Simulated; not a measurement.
A free-standing chair-type functionalised monolayer of GeSnHF, relaxed with r2SCAN in a PAW code. The sheet's in-plane cell has a = 4.421 Å, b = 4.421 Å (γ = 120.0°), and its outermost atoms lie 4.13 Å apart along the normal. Ge is surrounded by 1 H at 1.54 Å and 3 Sn at 2.64 Å; Sn is surrounded by 1 F at 1.92 Å and 3 Ge at 2.64 Å; H is surrounded by 1 Ge at 1.54 Å; F is surrounded by 1 Sn at 1.92 Å.

The axes x, y and z are those of this cell:
```
CELL_PARAMETERS angstrom
4.42135 0.00000 0.00000
-2.21067 3.82900 0.00000
0.00000 0.00000 32.06587
ATOMIC_POSITIONS crystal
Ge 0.33333 0.66667 0.32298
Sn 0.66667 0.33333 0.30208
H 0.33333 0.66667 0.37115
F 0.66667 0.33333 0.24233
```
Two periodic directions, a and b.

Unstrained: With PBE the gap is 0.321 eV and direct, at Γ. The r2SCAN gap is direct at Γ: 0.583 eV. With HSE06 the gap is 0.954 eV and direct, at Γ. Meshes: PBE 6×6×1, r2SCAN 6×6×1, HSE06 6×6×1. Strains are changes of length per length. After each strain the atoms were relaxed again with r2SCAN within the symmetry that the strain leaves, so tilts or polar shifts that break it weren't tested; points keep the names that they have in the unstrained zone. Values at 0 K without nuclear motion; spin polarisation is off, and the phase may be a hypothetical one.

Q: Apply in-plane biaxial +1.0 %. How far does the gap move, against the unstrained cell?

A: PBE: the gap goes from 0.321 to 0.185 eV (-0.136 eV). r2SCAN: the gap goes from 0.583 to 0.432 eV (-0.151 eV). HSE06: the gap goes from 0.954 to 0.792 eV (-0.162 eV). The r2SCAN energy rises by 1.3 meV an atom.

Q: Apply uniaxial -2.0 % along y, other directions held. How far does the gap move, against the unstrained cell?

A: PBE: the gap goes from 0.321 to 0.387 eV (+0.066 eV). r2SCAN: the gap goes from 0.583 to 0.658 eV (+0.075 eV). The r2SCAN energy rises by 2.1 meV an atom.

Q: Estimate what uniaxial -2.0 % along x, other directions held does to the gap.

A: PBE: the gap goes from 0.321 to 0.383 eV (+0.062 eV). r2SCAN: the gap goes from 0.583 to 0.654 eV (+0.071 eV). HSE06: the gap goes from 0.954 to 1.034 eV (+0.080 eV). The r2SCAN energy rises by 2.1 meV an atom.

Q: Estimate what in-plane biaxial -1.5 % does to the gap.

A: PBE: the gap goes from 0.321 to 0.534 eV (+0.213 eV). r2SCAN: the gap goes from 0.583 to 0.816 eV (+0.233 eV). HSE06: the gap goes from 0.954 to 1.202 eV (+0.248 eV). The r2SCAN energy rises by 3.1 meV an atom.

Spin-orbit coupling is left out, which matters wherever the heavy atoms make up the band edges.

The meshes of the hybrids are coarse, so their gaps aren't converged to the digits shown.

For some runs the program warns that the potential is rough where the density is thin, which bears on empty states near the vacuum.

Wall times with 4 atoms in the input: PBE single point (5 runs), 3.5 to 6.7 s each; r2SCAN single point (5 runs), 9.3 to 19 s each; HSE06 single point (4 runs), 4.8 to 7.6 min each. They ran on 4 threads of Arm Neoverse V2. Launch command: `dft run input.yaml --threads 4 --pin off --max-ram 5529MiB --backend cpu --events-out ev --progress --plain --runs-dir out`. The times give a sense of scale, and aren't a controlled comparison. The hosts were shared, so the times are rough. The program was a development build.
